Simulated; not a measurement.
Method: DFT PBE, scalar-relativistic, plane waves, PAW. All cells share a 420 eV cutoff and Γ-centred k meshes spaced about 0.3 Å⁻¹ or finer (0.25 for metals, 2π included). These runs have no spin polarisation.

Temperature and zero-point effects are left out.

Two relaxed structures of CoSbH4:

1.

```
Co Sb H
1.0
     2.48362   -2.49061    0.00000
     2.48362    2.49061    0.00000
     0.00000    0.00000    8.84919
Co Sb H
1 1 4
Direct
  0.00000 0.00000 0.00000
  0.50000 0.50000 0.00000
  0.17515 0.32485 0.50000
  0.82485 0.67515 0.50000
  0.32485 0.17515 0.50000
  0.67515 0.82485 0.50000
```

2.

```
Co Sb H
1.0
     3.51855    0.00000    0.00000
     0.00000    3.51855    0.00000
     0.00000    0.00000    8.92100
Co Sb H
1 1 4
Direct
  0.50000 0.50000 0.50000
  0.00000 0.00000 0.50000
  0.60581 0.00000 0.00000
  0.39419 0.00000 0.00000
  0.00000 0.60581 0.00000
  0.00000 0.39419 0.00000
```

Task: Which is lower in energy, and by how much?

Result: They are level within the accuracy (2 meV/atom apart, with cell 1 the lower in these runs). Cell 1 has space group Cmmm (No. 65), 18.2 Å³/atom and no gap on its mesh; cell 2 has space group P4/mmm (No. 123), 18.4 Å³/atom and no gap. Cell 1 and cell 2 both hold H–H pairs as short as in free H₂ molecules. Even the lower one lies +0.32 eV/atom against the reference forms of the elements (uncorrected), so neither is stable at this level. In cell 1, Co is surrounded by 4 Sb at 2.48–2.49 Å; around Sb lie 4 Co at 2.48–2.49 Å; around H lies 1 H at 0.75 Å. In cell 2, Co has 4 Sb at 2.49 Å; around Sb lie 4 Co at 2.49 Å; H has 1 H at 0.74 Å. Both come from trial cells of a structure search, whose lowest cell (Cmmm, 13.2 Å³/atom) lies 36 meV/atom below the lower of the two.

For metals, differences of a few meV/atom aren't resolved. No dispersion correction is applied, so the spacing and binding between layers, chains or molecules are poorly described (Cmmm, P4/mmm), and this can change margins and order among such cells. These runs have no spin–orbit coupling, which can matter for Sb. With hydrogen, zero-point motion can shift such differences by 10 meV/atom or more. Trial moments fell under 0.15 μB along the way in Cmmm and P4/mmm; another start might hold them. Cells relaxed within their symmetry can be saddle points. Some types were kept out of the candidates beforehand, so the set may lack a known form.

Run times: 5 of the runs behind this (PBE cell relaxation; inputs of 6 to 12 atoms) needed 31 s to 15 min of wall time each (median 2.1 min), on one thread of Intel Xeon at 2.7 GHz. Launch command: `dft run input.yaml --threads 1 --pin off --max-ram 2560MiB --backend cpu --events-out ev --progress --plain --runs-dir out`. The hosts were shared with other jobs. The program was a development build.
